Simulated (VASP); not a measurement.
# Settings for Sr: partial densities around the Fermi level

Sr, Fm-3m (no. 225), 1 atom in the cell. LDA, partial densities in energy windows; PAW potentials Sr_sv (LDA set). VASP 6.6.1.

Wanted: states in the windows, as if all were filled within 5 %; shares of the elements in the window within 0.02.

POSCAR:
```
Sr
1.0
    0.0000000000      3.0423500000      3.0423500000
    3.0423500000      0.0000000000      3.0423500000
    3.0423500000      3.0423500000      0.0000000000
Sr
1
Direct
    0.0000000000      0.0000000000      0.0000000000
```

The series start from k mesh: 8 × 8 × 8; Cutoff ENCUT (eV): 500; Smearing SIGMA (eV): 0.05; PREC: Accurate. Each series keeps the choices made before it, and each single choice may use up half of a tolerance. Times cover all steps of a run.

## k mesh

| k mesh | States in the windows, as if all were filled, largest deviation against the largest value | Shares of the elements in the window, largest deviation | Time (s) |
|---|---|---|---|
| 4 × 4 × 4 | 21 % | 0.000 | 19 |
| 6 × 6 × 6 | 11 % | 0.000 | 20 |
| 8 × 8 × 8 | 3.1 % | 0.000 | 23 |
| 10 × 10 × 10 | 2.8 % | 0.000 | 26 |
| 13 × 13 × 13 | 3.3 % | 0.000 | 37 |
| 17 × 17 × 17 | 2 % | 0.000 | 55 |
| 20 × 20 × 20 (reference) | 0 % | 0.000 | 76 |

Chosen: 17 × 17 × 17, the loosest value from which every tighter one stays within half of the tolerance.

## Cutoff ENCUT (eV)

| Cutoff ENCUT (eV) | States in the windows, as if all were filled, largest deviation against the largest value | Shares of the elements in the window, largest deviation |
|---|---|---|
| 250 | 0 % | 0.000 |
| 300 | 0 % | 0.000 |
| 350 | 0 % | 0.000 |
| 400 | 0.00044 % | 0.000 |
| 500 | 0 % | 0.000 |
| 600 | 0 % | 0.000 |
| 750 (reference) | 0 % | 0.000 |

Chosen: 250.

## Smearing SIGMA (eV)

| Smearing SIGMA (eV) | States in the windows, as if all were filled, largest deviation against the largest value | Shares of the elements in the window, largest deviation |
|---|---|---|
| 0.3 | 5 % | 0.000 |
| 0.2 | 3.4 % | 0.000 |
| 0.1 | 1.5 % | 0.000 |
| 0.05 | 1.7 % | 0.000 |
| 0.02 (reference) | 0 % | 0.000 |

Chosen: 0.1.

These runs use the 17 × 17 × 17 mesh, and narrower widths need denser meshes.

## PREC

| PREC | States in the windows, as if all were filled, largest deviation against the largest value | Shares of the elements in the window, largest deviation | Time (s) |
|---|---|---|---|
| Accurate | 0 % | 0.000 | 34 |
| Normal | 0 % | 0.000 | 26 |
| Single | 0 % | 0.000 | 31 |

Chosen: Accurate; no other choice that stays within half of the tolerance saves 30 % of the time.

## All choices together

| Input | States in the windows, as if all were filled, largest deviation against the largest value | Shares of the elements in the window, largest deviation |
|---|---|---|
| program defaults, k points 0.5 per Å apart (naive) | 21 % | 0.000 |
| chosen settings | 1 % | 0.000 |
| reference settings throughout | 0 % | 0.000 |

The tolerance is met.

Values of the reference run: States in the windows, as if all were filled: 0.6615, 0.8782, 2.306, 0.1027 electrons a cell; Shares of the elements in the window: 1, 1, 1, 1.

## The input

INCAR.step1:
```
PREC = Accurate ; ENCUT = 250
EDIFF = 1E-6 ; ISMEAR = 0
SIGMA = 0.1 ; LASPH = T
LREAL = F ; ALGO = Normal
NELM = 120 ; LWAVE = T
LCHARG = F ; NBANDS = 15
KPAR = 2 ; GGA = CA
```

INCAR.step2, as INCAR.step1 but for:
```
- LWAVE = T
- KPAR = 2
+ ISTART = 1
+ LWAVE = F
+ LPARD = T
+ NBMOD = -3
+ EINT = -0.25 0.25
```

INCAR.step3, as INCAR.step2 but for:
```
- EINT = -0.25 0.25
+ EINT = -1 0
```

INCAR.step4 to INCAR.step5 change the same tag again: EINT = 0 1, -5 -3.

KPOINTS:
```
Automatic mesh
0
Gamma
  17 17 17
  0 0 0
```

Commands (each step's output is kept before the next begins):
```
cat potpaw_LDA.64/Sr_sv/POTCAR > POTCAR
cp INCAR.step1 INCAR
mpirun -np 2 vasp_std > vasp.out
cp INCAR.step2 INCAR
mpirun -np 1 vasp_std > vasp.out
cp INCAR.step3 INCAR
mpirun -np 1 vasp_std > vasp.out
cp INCAR.step4 INCAR
mpirun -np 1 vasp_std > vasp.out
cp INCAR.step5 INCAR
mpirun -np 1 vasp_std > vasp.out
```

The chosen input took VASP 6.6.1 34 s on 2 cores (Intel Xeon Platinum 8259CL @ 2.50GHz (Skylake/Cascade Lake)), a shared host.
